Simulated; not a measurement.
All numbers below come from DFT PBE, scalar-relativistic, plane waves, PAW. Settings: cutoff 420 eV, Γ-centred meshes spaced at most about 0.3 Å⁻¹, and about 0.25 Å⁻¹ or finer for metals (2π included), Gaussian smearing. No spin polarisation.

These are static total energies at zero pressure.

Compare these two cells of Al₂In₃, each relaxed at this level.

A.

```
Al In
1.0
     3.84874    0.00000    0.00000
     0.00000    3.84874    0.00000
     0.00000    0.00000   15.87179
Al In
4 6
Direct
  0.50000 0.00000 0.45781
  0.50000 0.00000 0.84452
  0.00000 0.50000 0.54219
  0.00000 0.50000 0.15548
  0.50000 0.00000 0.05585
  0.50000 0.00000 0.25361
  0.50000 0.00000 0.63902
  0.00000 0.50000 0.74639
  0.00000 0.50000 0.94415
  0.00000 0.50000 0.36098
```

B.

```
Al In
1.0
     1.61695    0.93355   12.89465
    -1.61695    0.93355   12.89465
     0.00000   -1.86709   12.89465
Al In
2 3
Direct
  0.60289 0.60289 0.60289
  0.39711 0.39711 0.39711
  0.20451 0.20451 0.20451
  0.79549 0.79549 0.79549
  0.00000 0.00000 0.00000
```

Question: Which is lower in energy, and by how much?

Answer: B is lower, by 15 meV/atom. A has space group P4/nmm (No. 129), 23.5 Å³/atom and no gap on its mesh; B has Al and In ordered on fcc sites, space group R-3m (No. 166), 23.4 Å³/atom and no gap. Counting all near atoms (those within 1.25 times the shortest distance at each site; a plus sign parts nearer from farther groups; a slash parts the counts of unlike sites), A has Al 10/10+4, In 10/10+4 and B has Al 12, In 12. Even the lower one lies +0.16 eV/atom against the reference forms of the elements (uncorrected), so neither is stable at this level. In A, Al on its first site is surrounded by 1 In at 2.88 Å, 4 Al at 3.03 Å and 5 In at 3.13–3.24 Å; Al on its second site is surrounded by 10 In at 3.14–3.35 Å and 4 Al at 3.85 Å; In on its first site has 5 In at 3.14–3.25 Å, 4 Al at 3.15 Å, 1 Al at 3.35 Å and 4 In at 3.85 Å; 2 more sites not described. In B, around Al lie 6 In at 3.09–3.13 Å and 6 Al at 3.23 Å; In on a site of symmetry 3m is surrounded by 3 Al at 3.13 Å, 6 In at 3.23 Å and 3 In at 3.47 Å; In on a site of symmetry -3m has 6 Al at 3.09 Å and 6 In at 3.23 Å. Both come from invented guesses. The lowest form computed isn't among them: it has space group P4_2/mnm (No. 136), 23.6 Å³/atom and lies 30 meV/atom below the best shown.

For metals, differences of a few meV/atom aren't resolved. Cells relaxed within their symmetry can be saddle points. Some candidate types were left out of the draw beforehand, so a known form may be missing.
